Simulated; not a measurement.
**Y2Se under compression: one row to predict**

It was reached by relaxing an invented guess, and it needn't be the stable form of this composition.

Computed with an electronic-structure code, DFT PBE, scalar-relativistic, plane waves, PAW. Settings of the last relaxation (3-atom cell): 420 eV, 12×12×12 k points, Gaussian smearing of 0.10 eV, no spin polarisation.

```
Y Se
1.0
     1.94897    1.12524    6.39462
    -1.94897    1.12524    6.39462
     0.00000   -2.25047    6.39462
Y Se
2 1
Direct
  0.75705 0.75705 0.75705
  0.24295 0.24295 0.24295
  0.00000 0.00000 0.00000
```

The cell was set to several volumes, with shape and atoms relaxed at each where symmetry leaves them free. Pressure is positive in compression, and energies count from the lowest row. No row has a gap on its mesh.

```tsv
row	V (Å³/atom)	P (GPa)	ΔE (meV/atom)
1	24.682	9.39	88.7
2	25.523	6.50	47.2
3	26.365	?	?
4	27.206	1.85	4.7
5	28.047	0.00	0.0
6	28.889	-1.60	4.4
7	29.730	-2.95	16.4
8	30.852	-4.46	42.6
```

Question: Find B = −V·ΔP/ΔV from rows 4 and 6 and from rows 1 and 2, and from the two its slope B′ and its value B0 at zero pressure.

Answer: Rows 4 and 6 give −(27.206 + 28.889)/2 × (-1.60 − (1.85))/(28.889 − 27.206) = 57.5 GPa at a mean pressure of 0.12 GPa. Rows 1 and 2 give −(24.682 + 25.523)/2 × (6.50 − (9.39))/(25.523 − 24.682) = 86.3 GPa at a mean pressure of 7.95 GPa. So B′ = (86.3 − 57.5)/(7.95 − (0.12)) = 3.68 and B0 = 57.5 − 3.68 × (0.12) = 57.1 GPa. A third-order Birch–Murnaghan fit to all the energies gives B0 = 57.0 GPa and B′ = 4.0.

Question: Estimate the pressure and energy of row 3.

Answer: From row 5, V0 = 28.047 × (1 + (0.00)/57.1) = 28.047 Å³/atom. Murnaghan's form P = (B0/B′)·[(V0/V)^B′ − 1] gives (57.1/3.68) × [(28.047/26.365)^3.68 − 1] = 3.97 GPa; the computed pressure is 4.00 GPa, so the estimate is off by -0.03 GPa. The work of compression from row 4, with the mean of the two pressures, gives ΔE = 4.7 + (3.97 + 1.85)/2 × (27.206 − 26.365)/160.2 × 1000 = 20.0 meV/atom (1 eV/Å³ = 160.2 GPa); the computed value is 19.8 meV/atom.

All volumes keep the k mesh of the relaxed cell. A later test with randomly moved atoms came back to the same energy, though modes that don't fit the test's cell weren't probed.

Wall times with 3 atoms in the input, where recorded: PBE fixed-volume relaxation (7 runs), 79 s to 1.7 min each; PBE cell relaxation (2 runs), 22 s to 2.5 min each. They ran on one thread of Arm Neoverse V1. Launch command: `dft run input.yaml --threads 1 --pin off --max-ram 2560MiB --backend cpu --events-out ev --progress --plain --runs-dir out`. The times give a sense of scale, and aren't a controlled comparison. The hosts were shared, and the program was a development build.
